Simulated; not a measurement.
Computed with an electronic-structure code, DFT PBE, scalar-relativistic, plane waves, PAW. All cells share a 420 eV cutoff and Γ-centred k meshes spaced about 0.3 Å⁻¹ or finer (0.25 for metals, 2π included). No spin polarisation.

These are static total energies at zero pressure.

Two forms of Sn2Sb3Te2 were relaxed alike.

A.

```
CELL_PARAMETERS angstrom
2.20212 1.27139 12.75129
-2.20212 1.27139 12.75129
0.00000 -2.54279 12.75129
ATOMIC_POSITIONS crystal
Sn 0.71294 0.71294 0.71294
Sn 0.28706 0.28706 0.28706
Sb 0.57458 0.57458 0.57458
Sb 0.42542 0.42542 0.42542
Sb 0.00000 0.00000 0.00000
Te 0.85964 0.85964 0.85964
Te 0.14036 0.14036 0.14036
```

B.

```
CELL_PARAMETERS angstrom
2.19439 1.26693 13.05263
-2.19439 1.26693 13.05263
0.00000 -2.53386 13.05263
ATOMIC_POSITIONS crystal
Sn 0.43331 0.43331 0.43331
Sn 0.56669 0.56669 0.56669
Sb 0.00000 0.00000 0.00000
Sb 0.14089 0.14089 0.14089
Sb 0.85911 0.85911 0.85911
Te 0.71382 0.71382 0.71382
Te 0.28618 0.28618 0.28618
```

Question: Which placement of the atoms is lower in energy, and by how much?

Answer: B is lower, by 50 meV/atom. The two share one framework of sites and differ in which element sits where. A has space group R-3m (No. 166), 30.6 Å³/atom and no gap on its mesh; B has space group R-3m (No. 166), 31.1 Å³/atom and no gap. Counting Sb or Te atoms around Sn (for each partner element, those within 1.25 times its shortest distance or 1.15 times the sum of covalent radii, where it is the nearest in units of that sum or under 1.3), A and B both have Sn 6. Both come from trial cells of a structure search, whose lowest cell (R-3m, 31.2 Å³/atom) lies 39 meV/atom below the lower of the two.

These runs have no spin–orbit coupling, which can matter for Sb and Te. In R-3m at 30.6 Å³/atom, R-3m at 31.1 Å³/atom an odd number of electrons in the primitive cell allows no gap without spin; a larger cell or a magnetic state could open one. Cells relaxed within their symmetry can be saddle points.

Timing: 3 of the runs behind this (PBE cell relaxation; inputs of 7 atoms) needed 4.7 to 5.5 min of wall time each, on one thread of AMD EPYC 9R45 (Zen 5). Launch command: `dft run input.yaml --threads 1 --pin off --max-ram 2560MiB --backend cpu --events-out ev --progress --plain --runs-dir out`. The hosts were shared with other jobs. The program was a development build.
